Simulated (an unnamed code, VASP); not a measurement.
**Two plane-wave programs on Se**

File INCAR:

```
AGGAC = 1.0 ; AGGAX = 1.0
ALDAC = 0.0 ; ALDAX = 1.0
ALGO = Normal ; EDIFF = 1E-6
EDIFFG = -0.01 ; ENCUT = 600
GGA = B5 ; IBRION = 2
ISIF = 3 ; ISMEAR = -1
LASPH = True ; LCHARG = False
LREAL = False ; LWAVE = False
NELM = 100 ; NSW = 80
PREC = Accurate ; SIGMA = 0.1
```

KPOINTS

```
k-points
0
Gamma
  9 9 9
```

POSCAR

```
Se
1.0
    0.0000000000      3.0878327507      3.0878327507
    3.0878327507      0.0000000000      3.0878327507
    3.0878327507      3.0878327507      0.0000000000
Se
2
Direct
    0.1250000000      0.1250000000      0.1250000000
    0.8750000000      0.8750000000      0.8750000000
```

Input for the unnamed code:

```yaml
crystal:
  lattice:
    - [0.0, 3.0878327507, 3.0878327507]
    - [3.0878327507, 0.0, 3.0878327507]
    - [3.0878327507, 3.0878327507, 0.0]
  atoms:
    - { symbol: Se, position: [0.125, 0.125, 0.125] }
    - { symbol: Se, position: [0.875, 0.875, 0.875] }
hamiltonian:
  xc: blyp
  pseudopotentials:
    kind: paw
    paw:
      Se: "pseudopotentials/Se.paw"
basis:
  ecutwfc: 420
  fft_grid_basis: typed
kpoints:
  mp_grid: { grid: [9, 9, 9], shift: [0, 0, 0] }
magnetization:
  spin_polarized: false
scf:
  occupations: { method: fermi_dirac, width: 0.1 }
relax:
  max_steps: 60
  f_tol: 0.01
  cell: {}
```

The cell was built by a generator and needn't be a form met in nature.

Alike in both runs: task relaxation of cell and atoms; functional BLYP; k mesh 9 × 9 × 9; occupations fermi-dirac, width 0.1 eV; no spin polarisation.

|  | VASP | unnamed code |
| --- | --- | --- |
| version | VASP 6.6.1 | unnamed code |
| potentials or method | VASP PAW PBE potentials, release 64 (Se) | plane waves (420 eV) with PAW, scalar-relativistic |
| plane-wave cutoff (eV) | 600 | 420 |
| valence electrons in the cell | 12 | 32 |

The unnamed code gave:

```
relaxed volume (Å³/atom)                                     : 34.22
relaxed cell length with the largest relative difference (Å) : 4.591
energy change over the relaxation (meV/atom)                 : -89
```

Q: Estimate VASP's values.

A: Relaxed volume (Å³/atom): 34.28; relaxed cell length with the largest relative difference (Å): 4.594; energy change over the relaxation (meV/atom): -93.

The two sets of potentials don't hold the same shells in valence.

Caveats: the volume moved by over 15 % (VASP); the PAW data sets were made with another functional, which shifts forces and pressure a little (VASP).

Run times:

- unnamed code: 4.2 s of wall time on 2 threads of an Arm Neoverse V2, started by `dft run input.yaml --threads 2 --pin off --max-ram 5120MiB --backend cpu --events-out ev --progress --plain --runs-dir out`.

Each run was timed once on a host shared with other jobs, which can slow it. The unnamed code's time covers its whole relaxation, of 5 steps. The unnamed code was a development build. These times show the scale of the cost.
